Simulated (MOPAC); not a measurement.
# ZrO2 at PM7: moving one setting at a time, part 2 of 2

Which settings matter? One reference run, then one change at a time; some changes are unwise on purpose.

MOPAC 23.2.5. The steps go on from the part before.

### Step 5. Change: method = PM6-D3H4

The input, run.mop:

```
PM6-D3H4 1SCF GRADIENTS AUX(PRECISION=6) THREADS=1
crystal as a cluster of 2x2x2 conventional cells

Zr 5.089427 1 0.000000 1 0.000000 1
O 6.361784 1 1.272357 1 1.272357 1
O 8.906498 1 3.817070 1 3.817070 1
Zr 7.634141 1 2.544714 1 0.000000 1
O 8.906498 1 3.817070 1 1.272357 1
O 1.272357 1 6.361784 1 3.817070 1
Zr 7.634141 1 0.000000 1 2.544714 1
O 8.906498 1 1.272357 1 3.817070 1
O 1.272357 1 3.817070 1 6.361784 1
Zr 0.000000 1 0.000000 1 0.000000 1
O 1.272357 1 1.272357 1 1.272357 1
O 3.817070 1 3.817070 1 3.817070 1
Zr 2.544714 1 2.544714 1 0.000000 1
O 3.817070 1 3.817070 1 1.272357 1
O 6.361784 1 6.361784 1 3.817070 1
Zr 5.089427 1 5.089427 1 0.000000 1
O 6.361784 1 6.361784 1 1.272357 1
O 8.906498 1 8.906498 1 3.817070 1
Zr 7.634141 1 7.634141 1 0.000000 1
O 8.906498 1 8.906498 1 1.272357 1
O 1.272357 1 1.272357 1 3.817070 1
Zr 2.544714 1 0.000000 1 2.544714 1
O 3.817070 1 1.272357 1 3.817070 1
O 6.361784 1 3.817070 1 6.361784 1
Zr 5.089427 1 2.544714 1 2.544714 1
O 6.361784 1 3.817070 1 3.817070 1
O 8.906498 1 6.361784 1 6.361784 1
Zr 7.634141 1 5.089427 1 2.544714 1
O 8.906498 1 6.361784 1 3.817070 1
O 1.272357 1 8.906498 1 6.361784 1
Zr 5.089427 1 0.000000 1 5.089427 1
O 6.361784 1 1.272357 1 6.361784 1
O 8.906498 1 3.817070 1 8.906498 1
Zr 7.634141 1 2.544714 1 5.089427 1
O 8.906498 1 3.817070 1 6.361784 1
O 1.272357 1 6.361784 1 8.906498 1
Zr 7.634141 1 0.000000 1 7.634141 1
O 8.906498 1 1.272357 1 8.906498 1
O 1.272357 1 3.817070 1 1.272357 1
Zr 0.000000 1 5.089427 1 0.000000 1
O 1.272357 1 6.361784 1 1.272357 1
O 3.817070 1 8.906498 1 3.817070 1
Zr 2.544714 1 7.634141 1 0.000000 1
O 3.817070 1 8.906498 1 1.272357 1
O 6.361784 1 1.272357 1 3.817070 1
Zr 0.000000 1 2.544714 1 2.544714 1
O 1.272357 1 3.817070 1 3.817070 1
O 3.817070 1 6.361784 1 6.361784 1
Zr 2.544714 1 5.089427 1 2.544714 1
O 3.817070 1 6.361784 1 3.817070 1
O 6.361784 1 8.906498 1 6.361784 1
Zr 5.089427 1 7.634141 1 2.544714 1
O 6.361784 1 8.906498 1 3.817070 1
O 8.906498 1 1.272357 1 6.361784 1
Zr 0.000000 1 0.000000 1 5.089427 1
O 1.272357 1 1.272357 1 6.361784 1
O 3.817070 1 3.817070 1 8.906498 1
Zr 2.544714 1 2.544714 1 5.089427 1
O 3.817070 1 3.817070 1 6.361784 1
O 6.361784 1 6.361784 1 8.906498 1
Zr 5.089427 1 5.089427 1 5.089427 1
O 6.361784 1 6.361784 1 6.361784 1
O 8.906498 1 8.906498 1 8.906498 1
Zr 7.634141 1 7.634141 1 5.089427 1
O 8.906498 1 8.906498 1 6.361784 1
O 1.272357 1 1.272357 1 8.906498 1
Zr 2.544714 1 0.000000 1 7.634141 1
O 3.817070 1 1.272357 1 8.906498 1
O 6.361784 1 3.817070 1 1.272357 1
Zr 5.089427 1 2.544714 1 7.634141 1
O 6.361784 1 3.817070 1 8.906498 1
O 8.906498 1 6.361784 1 1.272357 1
Zr 7.634141 1 5.089427 1 7.634141 1
O 8.906498 1 6.361784 1 8.906498 1
O 1.272357 1 8.906498 1 1.272357 1
Zr 0.000000 1 7.634141 1 2.544714 1
O 1.272357 1 8.906498 1 3.817070 1
O 3.817070 1 1.272357 1 6.361784 1
Zr 0.000000 1 5.089427 1 5.089427 1
O 1.272357 1 6.361784 1 6.361784 1
O 3.817070 1 8.906498 1 8.906498 1
Zr 2.544714 1 7.634141 1 5.089427 1
O 3.817070 1 8.906498 1 6.361784 1
O 6.361784 1 1.272357 1 8.906498 1
Zr 0.000000 1 2.544714 1 7.634141 1
O 1.272357 1 3.817070 1 8.906498 1
O 3.817070 1 6.361784 1 1.272357 1
Zr 2.544714 1 5.089427 1 7.634141 1
O 3.817070 1 6.361784 1 8.906498 1
O 6.361784 1 8.906498 1 1.272357 1
Zr 5.089427 1 7.634141 1 7.634141 1
O 6.361784 1 8.906498 1 8.906498 1
O 8.906498 1 1.272357 1 1.272357 1
Zr 0.000000 1 7.634141 1 7.634141 1
O 1.272357 1 8.906498 1 8.906498 1
O 3.817070 1 1.272357 1 1.272357 1
Tv 10.178854 1 0.000000 1 0.000000 1
Tv 0.000000 1 10.178854 1 0.000000 1
Tv 0.000000 1 0.000000 1 10.178854 1
```

On the command line:

```console
mopac run.mop
```

Log:

```text
4 METHOD
 *  1SCF       - DO 1 SCF AND THEN STOP
 *  THREADS=1  - MULTI-THREADING NOT USED
 *  T=         - A TIME OF 172800.0 SECONDS REQUESTED
 *  DUMP=N     - RESTART FILE WRITTEN EVERY 7200.0 SECONDS REQUESTED
 *  AUX        - OUTPUT AUXILIARY INFORMATION
 *  GRADIENTS  - ALL GRADIENTS TO BE PRINTED
 *******************************************************************************
PM6-D3H4 1SCF GRADIENTS AUX(PRECISION=6) THREADS=1
 crystal as a cluster of 2x2x2 conventional cells

   ATOM   CHEMICAL          X               Y               Z
  NUMBER   SYMBOL      (ANGSTROMS)     (ANGSTROMS)     (ANGSTROMS)

     1      Zr          5.08942700  *   0.00000000  *   0.00000000  *
     2       O          6.36178400  *   1.27235700  *   1.27235700  *
     3       O          8.90649800  *   3.81707000  *   3.81707000  *
[... 95 lines of this table left out ...]
    99      Tv          0.00000000  *   0.00000000  *  10.17885400  *

                   THE SYSTEM IS A SOLID

                UNIT CELL TRANSLATION VECTORS

              X                Y              Z
    T1 =    10.1788540      0.0000000      0.0000000
    T2 =     0.0000000     10.1788540      0.0000000
    T3 =     0.0000000      0.0000000     10.1788540

          CARTESIAN COORDINATES

    NO.       ATOM           X           Y           Z

     1        Zr          5.0894      0.0000      0.0000
     2         O          6.3618      1.2724      1.2724
     3         O          8.9065      3.8171      3.8171
[... 92 lines of this table left out ...]
    96         O          3.8171      1.2724      1.2724

 General Reference for PM6:
 "Optimization of Parameters for Semiempirical Methods V: Modification of NDDO Approximations
 and Application to 70 Elements", J. J. P. Stewart, J. Mol. Mod., 13, 1173-1213 (2007)

           Empirical Formula: O64 Zr32  =    96 atoms

      RHF CALCULATION, NO. OF DOUBLY OCCUPIED LEVELS = 256

                   THE SYSTEM IS A SOLID

                UNIT CELL TRANSLATION VECTORS

              X                Y              Z
    T1 =    10.1788540      0.0000000      0.0000000
    T2 =     0.0000000     10.1788540      0.0000000
    T3 =     0.0000000      0.0000000     10.1788540

 -------------------------------------------------------------------------------
 PM6-D3H4 1SCF GRADIENTS AUX(PRECISION=6) THREADS=1
 crystal as a cluster of 2x2x2 conventional cells

     1SCF WAS SPECIFIED, SO BFGS WAS NOT USED
     SCF FIELD WAS ACHIEVED

                              PM6-D3H4 CALCULATION
                                                       MOPAC v23.2.5 Linux

          FINAL HEAT OF FORMATION =      -7937.19143 KCAL/MOL =  -33209.20895 KJ/MOL
          H.o.F. per unit cell    =       -248.03723 KCAL, for 32 unit cells, unit cell = O2 Zr1

[... 4 lines left out ...]
          MOLECULAR WEIGHT        =       3943.0016         POINT GROUP:  C3v
[... 35 lines left out ...]
       FINAL  POINT  AND  DERIVATIVES
[... 162 lines left out ...]
[...]
*   3.81707000  *   1.27235700  *
    40      Zr          0.00000000  *   5.08942700  *   0.00000000  *
    41       O          1.27235700  *   6.36178400  *   1.27235700  *
[... 57 lines of this table left out ...]
    99      Tv          0.00000000  *   0.00000000  *  10.17885400  *

                             CARTESIAN COORDINATES

   1   Zr        5.089427000     0.000000000     0.000000000
   2    O        6.361784000     1.272357000     1.272357000
   3    O        8.906498000     3.817070000     3.817070000
[... 92 lines of this table left out ...]
  96    O        3.817070000     1.272357000     1.272357000

           Empirical Formula: O64 Zr32  =    96 atoms

                  EIGENVALUES
 -17.31289 -17.31258 -17.31246 -17.31214 -16.92474 -16.92468 -16.92463 -16.92453
 -16.92439 -16.92433 -16.91853 -16.91850 -16.91843 -16.91835 -16.91826 -16.91821
 -16.90745 -16.90717 -16.90714 -16.69946 -16.69943 -16.69924 -16.69919 -16.69897
[... 64 lines of this table left out ...]
  21.31090  25.68885  25.68956  25.69022  25.69051  25.69202  25.69265  38.72848

              NET ATOMIC CHARGES AND DIPOLE CONTRIBUTIONS

  ATOM NO.   TYPE          CHARGE      No. of ELECS.   s-Pop       p-Pop       d-Pop
    1         Zr           1.180911        2.8191     0.37286     1.00925     1.43698
    2          O          -0.590823        6.5908     1.62465     4.96617
    3          O          -0.590161        6.5902     1.62476     4.96540
[... 92 lines of this table left out ...]
   96          O          -0.589661        6.5897     1.62486     4.96480

          ATOMIC ORBITAL ELECTRON POPULATIONS

     Atom    s        px        py        pz      x^2-y^2     xz        z^2       yz        xy
    1 Zr   0.37286   0.33643   0.33641   0.33641   0.17180   0.36448   0.17174   0.36447   0.36448
    2  O   1.62465   1.65543   1.65527   1.65546
    3  O   1.62476   1.65513   1.65535   1.65492
[... 92 lines of this table left out ...]
   96  O   1.62486   1.65487   1.65489   1.65504

 **********************
 *                    *
 * JOB ENDED NORMALLY *
 *                    *
 **********************

 TOTAL JOB TIME:           190.81 SECONDS

 == MOPAC DONE ==
```

It took 3.2 min on 1 thread of Arm Neoverse N1, shared host; peak memory 0.077 GiB.

Totals of another method or basis aren't compared here.

### Step 6. Change: method = MNDOD

Edit run.mop of step 5 so:

```diff
@@ -1,2 +1,2 @@
-PM6-D3H4 1SCF GRADIENTS AUX(PRECISION=6) THREADS=1
+MNDOD 1SCF GRADIENTS AUX(PRECISION=6) THREADS=1
 crystal as a cluster of 2x2x2 conventional cells
```

On the command line:

```console
mopac run.mop
```

Log:

```text
[... start of the log left out ...]
    88        Zr          2.5447      5.0894      7.6341
    89         O          3.8171      6.3618      8.9065
    90         O          6.3618      8.9065      1.2724
    91        Zr          5.0894      7.6341      7.6341
    92         O          6.3618      8.9065      8.9065
    93         O          8.9065      1.2724      1.2724
    94        Zr          0.0000      7.6341      7.6341
    95         O          1.2724      8.9065      8.9065
    96         O          3.8171      1.2724      1.2724

  O: (MNDO): M.J.S. DEWAR, W. THIEL, J. AM. CHEM. SOC., 99, 4899, (1977)
 DATA ARE NOT AVAILABLE FOR ELEMENT NO. 40

          SOME ELEMENTS HAVE BEEN SPECIFIED FOR WHICH
          NO PARAMETERS ARE AVAILABLE.  CALCULATION STOPPED.

          Parameters for some elements are missing

           Empirical Formula: O64 Zr32  =    96 atoms

 ******************************************************************************
 *                                                                            *
 *     Error and normal termination messages reported in this calculation     *
 *                                                                            *
 * Parameters for some elements are missing                                   *
 * JOB ENDED NORMALLY                                                         *
 *                                                                            *
 ******************************************************************************

 TOTAL JOB TIME:             0.01 SECONDS

 == MOPAC DONE ==
```

Run time: 0.08 s. Hardware: 1 thread of Arm Neoverse N1, shared host; peak memory 0.013 GiB.

The program refused the job: «Parameters for some elements are missing».

### Step 7. Change: CHARGE = 2

Edit run.mop of step 6 so:

```diff
@@ -1,2 +1,2 @@
-MNDOD 1SCF GRADIENTS AUX(PRECISION=6) THREADS=1
+PM7 1SCF CHARGE=2 GRADIENTS AUX(PRECISION=6) THREADS=1
 crystal as a cluster of 2x2x2 conventional cells
```

On the command line:

```console
mopac run.mop
```

Log:

```text
[... start of the log left out ...]
                              PM7 CALCULATION RESULTS

 *******************************************************************************
 *  PM7        - The PM7 Hamiltonian to be used
 *
 *
 *
 *                 CHARGE ON SYSTEM = +2
 *
 *
 *

          INFINITE SYSTEMS MUST HAVE A ZERO CHARGE ON THE UNIT CELL

          Unit cell has a charge. Correct fault and re-submit
 *
 *  Errors detected in keywords.  Job stopped here to avoid wasting time.
 *
 *******************************************************************************

 ******************************************************************************
 *                                                                            *
 *     Error and normal termination messages reported in this calculation     *
 *                                                                            *
 * Unit cell has a charge. Correct fault and re-submit                        *
 * JOB ENDED NORMALLY                                                         *
 *                                                                            *
 ******************************************************************************

 TOTAL JOB TIME:             0.00 SECONDS

 == MOPAC DONE ==
```

Wall time 0.07 s (1 thread of Arm Neoverse N1, shared host); peak memory 0.013 GiB.

The program refused the job: «Unit cell has a charge. Correct fault and re-submit».

### Step 8. Change: cluster = 1x1x1

The input, run.mop:

```
PM7 1SCF GRADIENTS AUX(PRECISION=6) THREADS=1
crystal as a cluster of 1x1x1 conventional cells

Zr 0.000000 1 0.000000 1 0.000000 1
O 1.272357 1 1.272357 1 1.272357 1
O 3.817070 1 3.817070 1 3.817070 1
Zr 2.544714 1 2.544714 1 0.000000 1
O 3.817070 1 3.817070 1 1.272357 1
O 1.272357 1 1.272357 1 3.817070 1
Zr 2.544714 1 0.000000 1 2.544714 1
O 3.817070 1 1.272357 1 3.817070 1
O 1.272357 1 3.817070 1 1.272357 1
Zr 0.000000 1 2.544714 1 2.544714 1
O 1.272357 1 3.817070 1 3.817070 1
O 3.817070 1 1.272357 1 1.272357 1
Tv 5.089427 1 0.000000 1 0.000000 1
Tv 0.000000 1 5.089427 1 0.000000 1
Tv 0.000000 1 0.000000 1 5.089427 1
```

On the command line:

```console
mopac run.mop
```

Log:

```text
[... start of the log left out ...]
     4        Zr          2.5447      2.5447      0.0000
     5         O          3.8171      3.8171      1.2724
     6         O          1.2724      1.2724      3.8171
     7        Zr          2.5447      0.0000      2.5447
     8         O          3.8171      1.2724      3.8171
     9         O          1.2724      3.8171      1.2724
    10        Zr          0.0000      2.5447      2.5447
    11         O          1.2724      3.8171      3.8171
    12         O          3.8171      1.2724      1.2724

 General Reference for PM7:
 "Optimization of Parameters for Semiempirical Methods VI: More Modifications to the
 NDDO Approximations and Re-optimization of Parameters", J. J. P. Stewart, J. Mol. Mod., 1:32, 19 (2013)

           Empirical Formula: O8 Zr4  =    12 atoms

          Excessive size of lattice vector summation
          To avoid this problem, pack atoms more tightly in the central unit cell (try MAKPOL)
          To over-ride this safety check, add keyword 'GEO-OK'

 ******************************************************************************
 *                                                                            *
 *     Error and normal termination messages reported in this calculation     *
 *                                                                            *
 * Excessive size of lattice vector summation                                 *
 * JOB ENDED NORMALLY                                                         *
 *                                                                            *
 ******************************************************************************

 TOTAL JOB TIME:             0.01 SECONDS

 == MOPAC DONE ==
```

Run time: 0.07 s. Hardware: 1 thread of Arm Neoverse N1, shared host; peak memory 0.013 GiB.

The program refused the job: «Excessive size of lattice vector summation».

### Step 9. What moved

What follows sums up all 2 parts.

| change | ends | gap (eV) | energy (meV/atom) | pressure (GPa) | time |
| --- | --- | --- | --- | --- | --- |
| none | converged | 9.49 | 0 | – | 31 s |
| method = PM6-ORG | refused | – | – | – | 0.09 s |
| method = MNDO | refused | – | – | – | 0.08 s |
| method = PM6-D3H4 | converged | -5.84 | – | – | 3.2 min |
| method = MNDOD | refused | – | – | – | 0.08 s |
| CHARGE = 2 | refused | – | – | – | 0.07 s |
| cluster = 1x1x1 | refused | – | – | – | 0.07 s |

The first row holds values, the others changes from it. Keys are the program's: temperature in eV (tblite) or K (CP2K), cutoffs in Ry, CUTOFP in Å. 5 of the 6 changes gave no result. The changed runs test settings; they are no properties of the crystal.
